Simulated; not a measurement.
Trial structures of Sn₃PN: starts and ends

Level of theory: DFT PBE, scalar-relativistic, plane waves, PAW. Settings: cutoff 420 eV, Γ-centred meshes spaced at most about 0.3 Å⁻¹, and about 0.25 Å⁻¹ or finer for metals (2π included), Gaussian smearing. No spin polarisation in the final relaxations.

Each guess was relaxed in cell and atoms at zero pressure, within the symmetry of its start. These are static total energies at zero pressure. Coordination counts N or P atoms around Sn (for each partner element, those within 1.25 times its shortest distance or 1.15 times the sum of covalent radii, where it is the nearest in units of that sum or under 1.3; the shortest distance is added where it exceeds 1.18 times the sum of covalent radii; a slash parts the counts of unlike sites).

```tsv
guess	made from	start group	V start (Å³/atom)	end group	V end (Å³/atom)	coordination at the end	gap on mesh (eV)	E over the lowest end (meV/atom)
1	SrZrO3 type	P4mm	22.9	P4mm	26.0	Sn 1/4	0	156
2	CsTlF3 type	Pm-3m	21.1	?	?	?	?	?
3	PrRh3C type	Pm-3m	20.7	Pm-3m (antiperovskite)	22.0	Sn 2	0	189
4	CeGa3Ni type	I-4m2	21.4	I-4m2	22.4	Sn 4/4 from 2.9 Å	0	407
5	KNbO3 type	Amm2	19.1	Amm2	21.8	Sn 1/4	0	0
```

Guess 2 as it starts:

```xyz
5
Lattice="4.7249 0.0000 0.0000 0.0000 4.7249 0.0000 0.0000 0.0000 4.7249" Properties=species:S:1:pos:R:3 pbc="T T T"
Sn    2.3625    0.0000    2.3625
Sn    0.0000    2.3625    2.3625
Sn    2.3625    2.3625    0.0000
P     2.3625    2.3625    2.3625
N     0.0000    0.0000    0.0000
```

Question: Predict the end of this guess and its energy over the lowest end.

Answer: It ends in the antiperovskite type, space group Pm-3m (No. 221), with a = 5.181 Å, 27.8 Å³/atom and no gap. It lies 1.05 eV/atom over the lowest end, above guess 4 and so the highest of the set. Counting N or P atoms around Sn, this end has Sn 2 and the lowest (guess 5) has Sn 1/4.

Space group Pm-3m (No. 221). a = 5.181 Å, b = 5.181 Å, c = 5.181 Å, α = 90.00°, β = 90.00°, γ = 90.00°
```
atom  site  symmetry       x       y       z
  Sn    3c    4/mm.m  0.5000  0.0000  0.5000
   P    1b      m-3m  0.5000  0.5000  0.5000
   N    1a      m-3m  0.0000  0.0000  0.0000
```

The zero of energy is the elements' standard structures at the same level (N₂ as a molecule); no fitted shifts are applied. The references include grey tin and black phosphorus.

Question: Is the lowest end bound against the elements?

Answer: No: its formation energy is +0.42 eV/atom. It can't be a ground state, since the elements alone are lower.

The reference form of P is held partly by dispersion forces, which this level lacks. Cells relaxed within their symmetry can be saddle points. A lower structure may well exist outside this small set. Some types were kept out of the candidates beforehand, so the set may lack a known form.

Time and hardware: 5 of the runs behind this (PBE cell relaxation; inputs of 5 atoms) needed 20 s to 10 min of wall time each (median 7.5 min), on one thread of Arm Neoverse V1. Launch command: `dft run input.yaml --threads 1 --pin off --max-ram 2560MiB --backend cpu --events-out ev --progress --plain --runs-dir out`. The hosts were shared, and the program was a development build.
